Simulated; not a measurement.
Level of theory: DFT PBE, scalar-relativistic, plane waves, PAW. Settings: cutoff 420 eV, Γ-centred meshes spaced at most about 0.3 Å⁻¹, and about 0.25 Å⁻¹ or finer for metals (2π included), Gaussian smearing. No spin polarisation.

Each guess is relaxed in cell and atoms at zero pressure, on a coarse mesh first where it starts far from rest and then on a converged one. The steps can't lower the symmetry of the start, but it can rise. Energies are static (0 K, no zero-point motion).

Two unrelaxed guesses for Si₂Bi₂Te:

A.

```cif
data_structure
_symmetry_space_group_name_H-M 'P6mm'
_symmetry_Int_Tables_number 183
_cell_length_a 4.2413
_cell_length_b 4.2413
_cell_length_c 8.6437
_cell_angle_alpha 90.000
_cell_angle_beta 90.000
_cell_angle_gamma 120.000
_cell_volume 134.66
loop_
_atom_site_label
_atom_site_type_symbol
_atom_site_symmetry_multiplicity
_atom_site_Wyckoff_symbol
_atom_site_fract_x
_atom_site_fract_y
_atom_site_fract_z
_atom_site_occupancy
Si1 Si 1 a 0.00000 0.00000 0.91415 1
Si2 Si 1 a 0.00000 0.00000 0.69665 1
Bi1 Bi 2 b 0.33333 0.66667 0.45906 1
Te1 Te 1 a 0.00000 0.00000 0.33875 1
```

B.

```cif
data_structure
_symmetry_space_group_name_H-M 'I4/mmm'
_symmetry_Int_Tables_number 139
_cell_length_a 6.6922
_cell_length_b 6.6922
_cell_length_c 6.8867
_cell_angle_alpha 90.000
_cell_angle_beta 90.000
_cell_angle_gamma 90.000
_cell_volume 308.42
loop_
_atom_site_label
_atom_site_type_symbol
_atom_site_symmetry_multiplicity
_atom_site_Wyckoff_symbol
_atom_site_fract_x
_atom_site_fract_y
_atom_site_fract_z
_atom_site_occupancy
Si1 Si 4 e 0.00000 0.00000 0.80108 1
Bi1 Bi 4 c 0.00000 0.50000 0.00000 1
Te1 Te 2 b 0.00000 0.00000 0.50000 1
```

**Question.** Where do they end, and which end is lower?

**Answer.** B ends lower, by 100 meV/atom. A: P6mm at 26.9 Å³/atom → P6mm at 39.6 Å³/atom; B: I4/mmm at 30.8 Å³/atom → I4/mmm at 29.9 Å³/atom. Counting Si or Te atoms around Bi (for each partner element, those within 1.25 times its shortest distance or 1.15 times the sum of covalent radii, where it is the nearest in units of that sum or under 1.3; a plus sign parts groups by distance over the sum of covalent radii; the shortest distance is added where it exceeds 1.18 times the sum of covalent radii), the end of A has Bi 6 from 3.3 Å and the end of B has Bi 2+4. The end of A and the end of B both hold Si–Si pairs. End of A. Conventional cell: a = 5.402 Å, c = 7.832 Å. Si on its first site is surrounded by 1 Si at 2.37 Å, 1 Te at 2.37 Å and 6 Bi at 3.43 Å; around Bi lie 3 Bi at 3.12 Å and 6 Si at 3.26–3.43 Å; around Te lie 1 Si at 2.37 Å and 1 Si at 3.09 Å; 1 more site not described. End of B. Conventional cell: a = 6.145 Å, c = 7.917 Å. Si has 1 Si at 2.28 Å, 1 Te at 2.82 Å and 4 Bi at 3.28 Å; Bi has 2 Te at 3.07 Å and 4 Si at 3.28 Å; around Te lie 2 Si at 2.82 Å and 4 Bi at 3.07 Å.

Ends held by symmetry can be saddle points. Neither end is the lowest form computed: that has space group P-3m1 (No. 164) and lies 0.32 eV/atom below the better end. Even the lowest of the cells shown lies +0.55 eV/atom against the elements. These runs have no spin–orbit coupling, which can matter for Bi and Te. Some types were kept out of the candidates beforehand, so the set may lack a known form.
